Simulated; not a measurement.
What DFT gives for KGaSiH

```
K H Si Ga
1.0
     4.32283    0.00000    0.00000
    -2.16141    3.74368    0.00000
     0.00000    0.00000    5.29643
K H Si Ga
1 1 1 1
Direct
  0.00000 0.00000 0.00000
  0.66670 0.33330 0.87590
  0.33330 0.66670 0.45550
  0.66670 0.33330 0.54230
```

Level: PBE, no spin polarisation; 420 eV; 9×9×7 Γ-centred mesh; fermi-dirac occupations (width 0.0147 eV); the program, fixed geometry.

(1) What is the formation energy?

(2) Is the cell too large or too small?

(3) What do density and ELF say about some of the short contacts?

(4) Is there a gap?

(5) Which element gives electrons and which takes them?

(6) Where is the largest force?

Origin: a known structure type with other elements, at an estimated volume, so it need not be a known compound.

Results:

(1) 0.09 eV an atom against the elements' usual phases (free molecules for gases, crystals otherwise, with no correction for O₂ or N₂), so at this geometry it isn't bound against them. Relaxing would lower it.

(2) The pressure is -1.2 GPa (compression positive), so with the atoms held at these fractions the cell would first shrink.

(3) H–Ga at 1.77 Å: least valence density 0.52 e/Å³ and ELF 0.47 there. K–H at 2.58 Å: least valence density 0.09 e/Å³ and ELF 0.06 there. Si–Ga at 2.54 Å is left out, since its least density falls inside a PAW sphere. These are pseudo-fields; inside the PAW spheres they differ from the all-electron ones.

(4) It is a metal, with about 3.5 states/eV a cell as the mean within 0.25 eV of the Fermi level, mostly Si p (74 %).

(5) Bader charges in e: K +0.75, Ga +0.26, Si -0.54, H -0.46. In the mean K gives up most and Si takes most.

(6) The largest is on H2: 0.61 eV/Å, components (0.00, 0.00, -0.61). It makes 0° with the line to a nearest neighbour, Ga4 at 1.77 Å, pointing towards it.

Run time: the run behind this (4 atoms in its input) took 48 s on one thread (processor not recorded). The program was a development build.
